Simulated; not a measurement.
**ThRh2Ge2 (ThCr2Si2 type): zero-pressure volume and bulk modulus with rPW86-PBE + rVV10**

The task here is to estimate one member of a computed series from the others.

Method: DFT rPW86-PBE + rVV10, scalar-relativistic, plane waves, PAW.

8 further runs of the same task are left out: 8 set aside as unsound or not needed.

### The starting structure

The structure is tetragonal, space group I4/mmm (No. 139). The conventional cell has a = 4.160 Å, b = 4.160 Å, c = 10.384 Å, α = 90.00°, β = 90.00°, γ = 90.00°. Th (site symmetry 4/mmm) is surrounded by 8 Ge at 3.20 Å and 8 Rh at 3.33 Å. Around Rh (site symmetry -4m2) lie 4 Ge at 2.47 Å. Around Ge (site symmetry 4mm) lie 4 Rh at 2.47 Å and 1 Ge at 2.51 Å.

Coordinates:

```
Th Rh Ge
1.0
    -2.07986    2.07986    5.19213
     2.07986   -2.07986    5.19213
     2.07986    2.07986   -5.19213
Th Rh Ge
1 2 2
Direct
  0.00000 0.00000 0.00000
  0.75000 0.25000 0.50000
  0.25000 0.75000 0.50000
  0.37912 0.37912 0.00000
  0.62088 0.62088 0.00000
```

At PBE, an earlier run found 3.61 GPa for this cell of 17.968 Å³/atom (8×8×8 mesh), metallic. The cell is compressed at this level.

Set-up of the first run:

Input file input.yaml:

```yaml
crystal:
  lattice:
    - [-2.0798562891, 2.0798562891, 5.1921294707]
    - [2.0798562891, -2.0798562891, 5.1921294707]
    - [2.0798562891, 2.0798562891, -5.1921294707]
  atoms:
    - { symbol: Th, position: [0.0, 0.0, 0.0] }
    - { symbol: Rh, position: [0.75, 0.25, 0.5] }
    - { symbol: Rh, position: [0.25, 0.75, 0.5] }
    - { symbol: Ge, position: [0.3791220214, 0.3791220214, 0.0] }
    - { symbol: Ge, position: [0.6208779786, 0.6208779786, 0.0] }
basis:
  ecutwfc: 420
  ecutrho_ratio: 4
kpoints:
  mp_grid: { grid: [8, 8, 8] }
hamiltonian:
  xc: { exchange: rpw86, correlation: pbe }
  dispersion: rvv10
scf:
  occupations: { method: gaussian, width: 0.05 }
output:
  forces: true
  stress: true
  eigenvalues: true
relax:
  f_tol: 0.02
  max_steps: 40
  cell: { stress_tol: 0.2, fix: [volume] }
```

On the command line:

```bash
> dft run input.yaml --threads 8 --pin off --max-ram 12288MiB --backend cpu --events-out ev --progress --plain --runs-dir out
```

Among the steps run: At the given cell; Stepping to 18.858 Å³/atom; Stepping to 18.833 Å³/atom; Volume × 0.98 of the new zero; Volume × 1.02 of the new zero; Volume × 0.96 of the new zero; Volume × 1.04 of the new zero.

One table of the session follows, with a row left open; its other results are not shown here.

It belongs to the step «Energy and pressure against volume». 

| volume (Å³/atom) | energy (meV/atom) | pressure (GPa) |
| --- | --- | --- |
| 18.079 | 14.24 | 6.35 |
| 18.456 | ? | ? |
| 18.833 | 0.00 | -0.02 |
| 19.209 | 3.29 | -2.67 |
| 19.586 | 12.45 | -5.03 |

**Question.** Estimate the row for volume (Å³/atom) = 18.456.

Worked estimate for «energy (meV/atom)». A straight line through the neighbours (18.079, 14.24) and (18.833, 0.00) gives 14.24 + (0.00 − 14.24) × (18.456 − 18.079) / (18.833 − 18.079) = 7.12; a parabola fitted to 3 rows on both sides gives 3.64.

As computed: energy (meV/atom): 3.38; pressure (GPa): 2.98. In «energy (meV/atom)» the line misses by +3.74 and the parabola by +0.26.

Cost: 8 of the runs behind this (inputs of 5 atoms) took 7.8 to 11 s of wall time each (median 8 s), on 8 threads of Arm Neoverse V1. Of these: PBE fixed-volume relaxation, 11 s. The hosts were shared, and the program was a development build.
